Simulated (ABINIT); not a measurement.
# ZnH (P3m1) in ABINIT: single point with revPBE

Aim: the single point of ZnH with revPBE.

Program: ABINIT 10.8.3 (patched build). These are calculated values, not measurements. Logs are shortened: lines on timing, memory, paths and dates and some standing lists are left out, and cuts for length are marked. The log counts tension as positive stress, the text compression.

### 1 The structure

Symmetry: P3m1, No. 156, trigonal system. Conventional cell: a = 3.826 Å, b = 3.826 Å, c = 4.069 Å, α = 90.00°, β = 90.00°, γ = 120.00°. Zn (site symmetry 3m) is surrounded by 3 H at 2.22 Å and 3 Zn at 2.52 Å. Around Zn (site symmetry 3m) lie 1 H at 1.19 Å. Around H (site symmetry 3m) lie 1 Zn at 1.19 Å. H (site symmetry 3m) has 1 H at 1.43 Å and 1 Zn at 1.45 Å as nearest neighbours.

The cell was built by a generator and needn't be a form met in nature.

### 2 Single point, revPBE

Contents of run.abi:

```
# Pseudopotentials
pp_dirpath "./"
pseudos "30_Zn_20_1.9_2.3_pbe_n_v1.0.psp8, 01_H_1_1.0_1.0_pbe_v1.0.psp8"

# Structure
acell 7.2292809879 7.2292809869 7.6883654401
rprim
     1.0000000000     0.0000000000     0.0000000000
    -0.5000000014     0.8660254030     0.0000000000
     0.0000000000     0.0000000000     1.0000000000
ntypat 2
znucl 30 1
natom 4
typat 1 1 2 2
xred
     0.0000000000     0.0000000000     0.1643967000
     0.3333333300     0.6666666700     0.4606965400
     0.3333333300     0.6666666700     0.7530271900
     0.3333333300     0.6666666700     0.1039704000

# Plane-wave basis
ecut 30.0

# k points
kptopt 1
ngkpt 6 6 5
nshiftk 1
shiftk 0.0 0.0 0.0

# Exchange and correlation
ixc 14

# Bands and occupations
nband 26
occopt 3
tsmear 0.00183747

# SCF cycle
nstep 100
tolvrs 1.0e-10

# Output
iomode 3
prtwf 0
prtden 0
prteig 0
prtebands 0
enunit 1
prtvol 2
```

Potentials or basis: SPMS NC PBE v1.0.

Command:

```
> abinit run.abi > log 2>&1
```

run.abo:

```text
.Version 10.8.3 of ABINIT
 Symmetries : space group P3 m 1 (#156); Bravais hP (primitive hexag.)
================================================================================
 Values of the parameters that define the memory need of the present run
     intxc =       0    ionmov =       0      iscf =       7    lmnmax =       6
     lnmax =       6     mgfft =      40  mpssoang =       3    mqgrid =    3001
     natom =       4  nloc_mem =       1    nspden =       1   nspinor =       1
    nsppol =       1      nsym =       6    n1xccc =    2501    ntypat =       2
    occopt =       3   xclevel =       2
       mpw =        2746          nfft =       51840          nkpt =          27
================================================================================
================================================================================

--------------------------------------------------------------------------------
------------- Echo of variables that govern the present computation ------------
--------------------------------------------------------------------------------
 -outvars: echo values of preprocessed input variables --------
            acell      7.2292809879E+00  7.2292809869E+00  7.6883654401E+00 Bohr
              amu      6.53900000E+01  1.00794000E+00
             ecut      3.00000000E+01 Hartree
           enunit           1
              ixc          14
         kptrlatt        6    0    0      0    6    0      0    0    5
          kptrlen      3.84418272E+01
            natom           4
            nband          26
            ngfft          36      36      40
             nkpt          27
            nstep         100
             nsym           6
           ntypat           2
           occopt           3
           prtden           0
        prtebands           0
           prteig           0
           prtvol           2
            prtwf           0
            rprim      1.0000000000E+00  0.0000000000E+00  0.0000000000E+00
                      -5.0000000140E-01  8.6602540300E-01  0.0000000000E+00
                       0.0000000000E+00  0.0000000000E+00  1.0000000000E+00
          spgroup         156
           tolvrs      1.00000000E-10
           tsmear      1.83747000E-03 Hartree
            typat      1  1  2  2
           xangst      0.0000000000E+00  0.0000000000E+00  6.6884925250E-01
                      -3.3941403480E-09  2.2086942985E+00  1.8743474559E+00
                      -3.3941403480E-09  2.2086942985E+00  3.0636969790E+00
                      -3.3941403480E-09  2.2086942985E+00  4.2300438100E-01
            xcart      0.0000000000E+00  0.0000000000E+00  1.2639419067E+00
                      -6.4139956907E-09  4.1738273201E+00  3.5420033565E+00
[... 305 lines left out ...]
  -5.39011   -5.27331   -5.26691   -0.43518    1.88257    3.71525    5.18098    6.34657
   9.38541   10.92005
 kpt#   3, nband= 26, wtk=  0.03333, kpt=  0.3333  0.0000  0.0000 (reduced coord)
-125.18408 -124.53893  -79.66530  -79.28523  -79.28520  -78.74633  -78.71452  -78.71437
  -9.19557   -6.37395   -6.36334   -6.09232   -5.95622   -5.91559   -5.50465   -5.41625
  -5.39833   -5.24937   -4.96152   -0.65448   -0.08274    4.04283    4.34074    5.67711
   9.20144    9.78134
 kpt#   4, nband= 26, wtk=  0.01667, kpt=  0.5000  0.0000  0.0000 (reduced coord)
-125.18408 -124.53893  -79.66532  -79.28525  -79.28522  -78.74630  -78.71455  -78.71436
[... 103 lines left out ...]
 kpt#  25, nband= 26, wtk=  0.06667, kpt=  0.3333  0.1667  0.4000 (reduced coord)
-125.18408 -124.53893  -79.66537  -79.28527  -79.28520  -78.74631  -78.71454  -78.71437
  -8.21258   -6.41161   -6.36390   -6.12043   -6.00509   -5.93914   -5.68751   -5.47973
  -5.39725   -5.25296   -4.43042   -2.55498   -0.35376    2.64037    2.94079    6.31051
   8.89998   11.31595
 kpt#  26, nband= 26, wtk=  0.06667, kpt=  0.5000  0.1667  0.4000 (reduced coord)
-125.18408 -124.53893  -79.66537  -79.28527  -79.28520  -78.74631  -78.71454  -78.71437
  -8.21295   -6.41381   -6.36163   -6.12287   -6.00618   -5.94299   -5.67215   -5.47797
  -5.39356   -5.25621   -4.45173   -2.53427   -0.36086    2.57972    2.99996    6.31022
   8.88810   11.34240
 kpt#  27, nband= 26, wtk=  0.02222, kpt=  0.3333  0.3333  0.4000 (reduced coord)
-125.18408 -124.53893  -79.66538  -79.28530  -79.28520  -78.74630  -78.71455  -78.71438
  -8.20109   -6.38161   -6.35644   -6.04850   -6.03350   -5.93027   -5.69769   -5.53633
  -5.39178   -5.25257   -4.21414   -2.01788   -0.67388    1.52638    2.71164    5.21004
  10.60151   12.67629
 Total charge density [el/Bohr^3]
)     Maximum=    3.3503E+00  at reduced coord.    0.3611    0.6944    0.5250
)Next maximum=    3.3503E+00  at reduced coord.    0.3333    0.6944    0.5250
)     Minimum=    1.8711E-03  at reduced coord.    0.6667    0.3333    0.8250
)Next minimum=    1.8829E-03  at reduced coord.    0.6667    0.3333    0.8500
   Integrated=    4.2000E+01

--- !EnergyTerms
iteration_state     : {dtset: 1, }
comment             : Components of total free energy in Hartree
kinetic             :  1.59117682436070E+02
hartree             :  1.58265751293501E+02
xc                  : -4.16286551850356E+01
Ewald energy        : -1.96453493179607E+02
psp_core            :  1.07814452178658E+01
local_psp           : -3.43499878105786E+02
non_local_psp       : -1.42175998533283E+02
internal            : -3.95593146056274E+02
'-kT*entropy'       : -3.35486777421031E-04
total_energy        : -3.95593481543051E+02
total_energy_eV     : -1.07646470226603E+04
band_energy         : -5.82098214236286E+01
...

 Cartesian components of stress tensor (hartree/bohr^3)
  sigma(1 1)= -1.56774488E-04  sigma(3 2)=  0.00000000E+00
  sigma(2 2)= -1.56774424E-04  sigma(3 1)=  0.00000000E+00
  sigma(3 3)= -2.03941758E-03  sigma(2 1)=  4.73710673E-11

-Cartesian components of stress tensor (GPa)         [Pressure=  2.3076E+01 GPa]
- sigma(1 1)= -4.61246468E+00  sigma(3 2)=  0.00000000E+00
- sigma(2 2)= -4.61246278E+00  sigma(3 1)=  0.00000000E+00
- sigma(3 3)= -6.00017368E+01  sigma(2 1)=  1.39370492E-06

== END DATASET(S) ==============================================================
================================================================================

 -outvars: echo values of variables after computation  --------
            acell      7.2292809879E+00  7.2292809869E+00  7.6883654401E+00 Bohr
           etotal     -3.9559348154E+02
            fcart     -0.0000000000E+00 -0.0000000000E+00 -6.3744659660E-03
                      -0.0000000000E+00 -0.0000000000E+00 -1.5335822801E-01
                      -0.0000000000E+00 -0.0000000000E+00  1.9074032317E-01
                      -0.0000000000E+00 -0.0000000000E+00 -3.1007629195E-02
            rprim      1.0000000000E+00  0.0000000000E+00  0.0000000000E+00
                      -5.0000000140E-01  8.6602540300E-01  0.0000000000E+00
                       0.0000000000E+00  0.0000000000E+00  1.0000000000E+00
           strten     -1.5677448788E-04 -1.5677442351E-04 -2.0394175802E-03
                       0.0000000000E+00  0.0000000000E+00  4.7371067314E-11
           xangst      0.0000000000E+00  0.0000000000E+00  6.6884925250E-01
                      -3.3941403480E-09  2.2086942985E+00  1.8743474559E+00
                      -3.3941403480E-09  2.2086942985E+00  3.0636969790E+00
                      -3.3941403480E-09  2.2086942985E+00  4.2300438100E-01
             xred      0.0000000000E+00  0.0000000000E+00  1.6439670000E-01
                       3.3333333333E-01  6.6666666667E-01  4.6069654000E-01
                       3.3333333333E-01  6.6666666667E-01  7.5302719000E-01
                       3.3333333333E-01  6.6666666667E-01  1.0397040000E-01
 Calculation completed.
```

Run time: 80 s. Hardware: 1 thread of Arm Neoverse V1, shared host; peak memory 0.09 GiB.

Results:

```yaml
Free_energy: -10764.6470 eV
Pressure: 23.1 GPa
Largest_force: 9.808 eV/Å
Band_gap_on_the_k_mesh: none (metal or under the smearing width)
All_electrons_inside_the_program's_atomic_spheres: Zn 18.11, 18.41; H 5.91, 2.65
```

Forces on the atoms (eV/Å):
```
Zn   0.000  0.000 -0.328
Zn   0.000  0.000 -7.886
H    0.000  0.000  9.808
H    0.000  0.000 -1.594
```

Stress tensor (GPa, compression positive):
```
 4.61  0.00  0.00
 0.00  4.61  0.00
 0.00  0.00 60.00
```

Levels at points of the mesh, in eV from the Fermi level:
```
           k point  band 17  band 18  band 19  band 20  band 21  band 22  band 23  band 24  band 25  band 26
(0.00, 0.00, 0.00)    -7.41    -7.29    -7.29    -2.57     0.69     2.51     4.14     4.14     7.33     7.33
(0.50, 0.00, 0.00)    -7.42    -7.25    -6.29    -4.10    -2.02     1.60     2.68     3.87     5.88     7.19
```

Caveat: so large a pressure means that the cell lies far from this level's equilibrium, or that cutoff or potentials fall short; the potentials were made for another functional, which shifts forces and pressure.
